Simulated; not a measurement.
# 6 guesses for Mg5Te3 and where they end

All numbers below come from DFT PBE, scalar-relativistic, plane waves, PAW. All cells share a 420 eV cutoff and Γ-centred k meshes spaced about 0.3 Å⁻¹ or finer (0.25 for metals, 2π included). No spin polarisation in the final relaxations.

Each guess was relaxed in cell and atoms at zero pressure, within the symmetry of its start. All energies are static (0 K, no zero-point motion). Coordination counts Te atoms around Mg (those within 1.25 times the shortest such distance or 1.15 times the sum of covalent radii, 1.27 where that leaves under three; a plus sign parts nearer from farther groups; the shortest distance is added where it exceeds 1.18 times the sum of covalent radii; a slash parts the counts of unlike sites).

| guess | made from | start group | V start (Å³/atom) | end group | V end (Å³/atom) | coordination at the end | gap on mesh (eV) | E over the lowest end (meV/atom) |
| --- | --- | --- | --- | --- | --- | --- | --- | --- |
| 1 | random cell | Pm-3m | 23.9 | Pm-3m | 27.3 | Mg 4/6/12 from 4.3 Å | 0 | 16 |
| 2 | random cell | R3m | 27.0 | R3m | 30.4 | Mg 3 | 0 | 0 |
| 3 | Ti3Al5 type | Pmmm | 24.7 | Pmmm | 25.3 | Mg 4/6 | 0 | 14 |
| 4 | Zn5Pd3 type | P4/mmm | 22.5 | P4/mmm | 25.4 | Mg 2/4/4+4 | 0 | 48 |
| 5 | Yb3Si5 type | P-62m | 28.2 | P-62m | 25.6 | Mg 4+2/6 | 0 | 69 |
| 6 | Ti3Pd5 type | P4/mmm | 24.5 | ? | ? | ? | ? | ? |

Guess 6 as it starts:

```cif
data_structure
_symmetry_space_group_name_H-M 'P4/mmm'
_symmetry_Int_Tables_number 123
_cell_length_a 3.8263
_cell_length_b 3.8263
_cell_length_c 13.4101
_cell_angle_alpha 90.000
_cell_angle_beta 90.000
_cell_angle_gamma 90.000
_cell_volume 196.33
loop_
_atom_site_label
_atom_site_type_symbol
_atom_site_symmetry_multiplicity
_atom_site_Wyckoff_symbol
_atom_site_fract_x
_atom_site_fract_y
_atom_site_fract_z
_atom_site_occupancy
Mg1 Mg 2 g 0.00000 0.00000 0.25000 1
Mg2 Mg 1 a 0.00000 0.00000 0.00000 1
Mg3 Mg 2 h 0.50000 0.50000 0.37500 1
Te1 Te 2 h 0.50000 0.50000 0.12500 1
Te2 Te 1 b 0.00000 0.00000 0.50000 1
```

Q: Predict the end of this guess and its energy over the lowest end.

A: It ends in space group P4/mmm (No. 123), with a = 3.914 Å, c = 13.024 Å, 24.9 Å³/atom and no gap. It lies 99 meV/atom over the lowest end, above guess 5 and so the highest of the set. Counting Te atoms around Mg, this end has Mg 5/8 from 3.3 Å and the lowest (guess 2) has Mg 3.

```cif
data_structure
_symmetry_space_group_name_H-M 'P 1'
_symmetry_Int_Tables_number 1
_cell_length_a 3.9143
_cell_length_b 3.9143
_cell_length_c 13.0245
_cell_angle_alpha 90.000
_cell_angle_beta 90.000
_cell_angle_gamma 90.000
_cell_volume 199.56
loop_
_atom_site_label
_atom_site_type_symbol
_atom_site_fract_x
_atom_site_fract_y
_atom_site_fract_z
_atom_site_occupancy
Mg1 Mg 0.00000 0.00000 0.24497 1
Mg2 Mg 0.00000 0.00000 0.75503 1
Mg3 Mg 0.00000 0.00000 0.00000 1
Mg4 Mg 0.50000 0.50000 0.37898 1
Mg5 Mg 0.50000 0.50000 0.62102 1
Te1 Te 0.50000 0.50000 0.14158 1
Te2 Te 0.50000 0.50000 0.85842 1
Te3 Te 0.00000 0.00000 0.50000 1
```

Formation energies are uncorrected and refer to the elements' standard structures at the same level.

Q: Is the lowest end bound against the elements?

A: Yes: its formation energy is −0.39 eV/atom. It lies below the elements, which doesn't yet make it stable against other compounds or structures.

The k mesh leaves some 4 meV/atom of noise in the energy of each metallic cell. Spin–orbit coupling, which can matter for Te, is left out. The reference form of Te is held partly by dispersion forces, which this level lacks. Cells relaxed within their symmetry can be saddle points. A lower structure may well exist outside this small set. Some structure types and database cells were kept out of the candidates from the start, so a known form may be missing.

Mg5Te3 has more magnesium than telluride can oxidise. Once every Te has filled its p shell, electrons remain for Mg-derived states, which fits the missing gap in all six ends. The energies probably reflect how well each structure separates ionic Mg–Te bonding from metallic Mg–Mg bonding. The lowest end gives Mg only three Te neighbours, and in guess 1, practically level with guess 3, one kind of Mg has no Te within bonding distance. Guess 6 instead spreads both elements through a compact packing. Its Te atoms repeat every 3.914 Å, close for telluride ions, and its eightfold Mg has only stretched contacts, which suggests anion repulsion and weak Mg–Te bonding as reasons for its high energy. Neither volume nor coordination alone orders the set, as guess 3 is dense yet low.

The negative formation energy mainly shows that Mg–Te bonds are strong. The relevant competitor is the very stable semiconductor MgTe together with Mg metal, and Mg5Te3 would probably decompose into that pair.

Time and hardware: 12 of the runs behind this (inputs of 8 atoms; 1 unconverged or failed) lasted 12 s to 6.5 min of wall time each (median 1.8 min), on one thread of Intel Xeon Platinum 8259CL (Skylake/Cascade Lake). Launch command: `dft run input.yaml --threads 1 --pin off --max-ram 2560MiB --backend cpu --events-out ev --progress --plain --runs-dir out`. The hosts were shared, and the program was a development build.
